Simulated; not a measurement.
Level of theory: DFT PBE, scalar-relativistic, plane waves, PAW. Settings: cutoff 420 eV, Γ-centred meshes spaced at most about 0.3 Å⁻¹, and about 0.25 Å⁻¹ or finer for metals (2π included), Gaussian smearing. No spin polarisation.

All energies are static (0 K, no zero-point motion).

Question: Order these relaxed structures of TaGe4Pt by energy, lowest first, with the energy over the lowest of them.
A.

Space group P4/mmm (No. 123). a = 3.499 Å, b = 3.499 Å, c = 8.162 Å, α = 90.00°, β = 90.00°, γ = 90.00°
```tsv
atom	site	symmetry	x	y	z
Ta	1a	4/mmm	0.0000	0.0000	0.0000
Ge	2g	4mm	0.0000	0.0000	0.6592
Ge	2h	4mm	0.5000	0.5000	0.8368
Pt	1d	4/mmm	0.5000	0.5000	0.5000
```

B.

Space group Cm (No. 8). a = 9.529 Å, b = 3.135 Å, c = 8.098 Å, α = 90.00°, β = 118.48°, γ = 90.00°
```tsv
atom	site	symmetry	x	y	z
Ta	2a	m	0.6455	0.5000	0.1928
Ge	2a	m	0.8914	0.5000	0.1172
Ge	2a	m	0.1527	0.0000	0.5346
Ge	2a	m	0.8674	0.0000	0.4698
Ge	2a	m	0.1025	0.5000	0.8913
Pt	2a	m	0.3405	0.5000	0.7943
```

C.

Space group P4/mmm (No. 123). a = 4.437 Å, b = 4.437 Å, c = 5.674 Å, α = 90.00°, β = 90.00°, γ = 90.00°
```csv
atom,site,symmetry,x,y,z
Ta,1b,4/mmm,0.0000,0.0000,0.5000
Ge,4i,2mm.,0.0000,0.5000,0.2247
Pt,1d,4/mmm,0.5000,0.5000,0.5000
```

D.

Space group I422 (No. 97). a = 6.073 Å, b = 6.073 Å, c = 5.808 Å, α = 90.00°, β = 90.00°, γ = 90.00°
```
atom  site  symmetry       x       y       z
  Ta    2a       422  0.0000  0.0000  0.0000
  Ge    8j       ..2  0.3474  0.1526  0.2500
  Pt    2b       422  0.0000  0.0000  0.5000
```

Answer: B (0 meV/atom), A (16 meV/atom), D (37 meV/atom), C (54 meV/atom). Counting Ge atoms around Pt and Ta (those within 1.25 times the shortest such distance or 1.15 times the sum of covalent radii): B has Ta 8, Pt 8; A has Ta 10, Pt 10; D has Ta 8, Pt 8; C has Ta 8, Pt 8. B holds Ge–Ge pairs (shortest 2.51 Å); A holds Ge–Ge pairs (shortest 2.60 Å); D holds Ge–Ge pairs (shortest 2.62 Å); C holds Ge–Ge pairs (shortest 2.55 Å). All come from invented guesses.

The k mesh leaves some 4 meV/atom of noise in the energy of each metallic cell. These runs have no spin–orbit coupling, which can matter for Pt and Ta. Cells relaxed within their symmetry can be saddle points. Some candidate types were left out of the draw beforehand, so a known form may be missing.
